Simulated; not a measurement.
# Two states of K$_{3}$CrO$_{8}$

```yaml
crystal:
  lattice:
    - [-3.29164, 3.33813, 3.69335]
    - [3.31811, -3.28091, 3.66617]
    - [3.24864, 3.23791, -3.64278]
  atoms:
    - { symbol: Cr, position: [0.00822, 0.98702, 0.99236] }
    - { symbol: K, position: [0.51439, 0.51481, 0.00728] }
    - { symbol: K, position: [0.76235, 0.26060, 0.49769] }
    - { symbol: K, position: [0.26905, 0.75498, 0.50233] }
    - { symbol: O, position: [0.32601, 0.32250, 0.30046] }
    - { symbol: O, position: [0.70349, 0.95779, 0.00263] }
    - { symbol: O, position: [0.05435, 0.03820, 0.71798] }
    - { symbol: O, position: [0.93094, 0.67247, 0.98041] }
    - { symbol: O, position: [0.20375, 0.21463, 0.38787] }
    - { symbol: O, position: [0.78894, 0.22588, 0.98526] }
    - { symbol: O, position: [0.81517, 0.83810, 0.60275] }
    - { symbol: O, position: [0.16817, 0.77507, 0.96910] }
```

The numbers come from plane-wave PAW DFT: PBE, with U_eff = 6.84 eV on Cr d (all-electron-ortho-atomic projectors), 420 eV, 4×4×4 (shifted by 0.5, 0, 0.5 steps) k points, cold occupations (width 0.0199 eV). Nothing was relaxed.

State A: no moments (no spin polarisation). State B: Cr1 up (collinear spin).

Which state is lower, and how do they differ?

State B is lower by 102.3 meV an atom at zero smearing.

| state | free energy (meV/atom) | largest moment in a small sphere (μB) | net moment (μB/cell) | gap on mesh (eV) | pressure (GPa) | largest force (eV/Å) |
| --- | --- | --- | --- | --- | --- | --- |
| A | 102.3 | 0.00 | 0.00 | metal | 17.3 | 8.57 |
| B | 0.0 | 1.41 | 1.00 | 0.93 | 17.8 | 10.26 |

Origin: a strained cell with displaced atoms, so it need not be a known compound. Caveats: an odd or shifted mesh can miss the band edges, so this level's true gap may be smaller; atoms or cell far from equilibrium; odd electron count without spin polarisation, so a magnetic state may lie lower; the k mesh is coarse if the cell is a metal.

Timing: of two timed runs behind this (inputs of 12 atoms), the shorter took 1.8 min of wall time and the longer 2 min, on 2 threads (processor not recorded). The program was a development build.
